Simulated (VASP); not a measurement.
Here is a VASP 6.6.1 calculation.

INCAR

```
SYSTEM = CaO
ALGO = Normal ; DIPOL = 0.5 0.5 0.500
EDIFF = 1E-6 ; ENCUT = 520
GGA = PE ; IDIPOL = 3
ISIF = 2 ; ISMEAR = 0
KPAR = 2 ; LASPH = .TRUE.
LCHARG = .TRUE. ; LDIPOL = .TRUE.
LREAL = .FALSE. ; LVACPOTAV = .TRUE.
LVHAR = .TRUE. ; LWAVE = .FALSE.
NELM = 60 ; PREC = Accurate
SIGMA = 0.03
```

Contents of KPOINTS:

```
k-points
0
G
  8 8 1
  0 0 0
```

The input POSCAR:

```
CaO                                     
1.0
    3.4209260200      0.0000000000      0.0000000000
    0.0000000000      3.4209260200      0.0000000000
    0.0000000000      0.0000000000     29.2568800000
  Ca              O             
     4     4
Direct
     1.0000000000000000    1.0000000000000000    0.3770322421490684
     0.5000000000000000    0.5000000000000000    0.4585506221905303
     1.0000000000000000    0.0000000000000000    0.5414493778094696
     0.5000000000000000    0.5000000000000000    0.6229677578509315
     0.5000000000000000    0.5000000000000000    0.3776509182544752
     1.0000000000000000    0.0000000000000000    0.4580953682461688
     0.5000000000000000    0.5000000000000000    0.5419046317538314
     1.0000000000000000    1.0000000000000000    0.6223490817455248
```

Potentials or basis: VASP PAW PBE potentials, release 64 (Ca_sv, O).

Run with:

```bash
$ cat potpaw_PBE.64/Ca_sv/POTCAR potpaw_PBE.64/O/POTCAR > POTCAR
$ mpirun -np 2 vasp_std > vasp.out
```

Q: What does it give for the ionisation potential of the upper face?

A: 4.04 eV.

Q: Predict the band gap on the k mesh.

A: 2.89 eV, direct.

Q: Estimate the largest force.

A: 0.009 eV/Å.

Forces in eV/Å, atoms in the order of the input:
```
Ca   0.000  0.000 -0.001
Ca   0.000  0.000 -0.009
Ca   0.000  0.000  0.009
Ca   0.000  0.000  0.001
O    0.000  0.000  0.004
O    0.000  0.000  0.006
O    0.000  0.000 -0.006
O    0.000  0.000 -0.004
```

Run time: the VASP run behind this took 2.8 min (wall time) on 2 MPI ranks of Intel Xeon Platinum 8488C (Sapphire Rapids). The host was shared with other jobs.
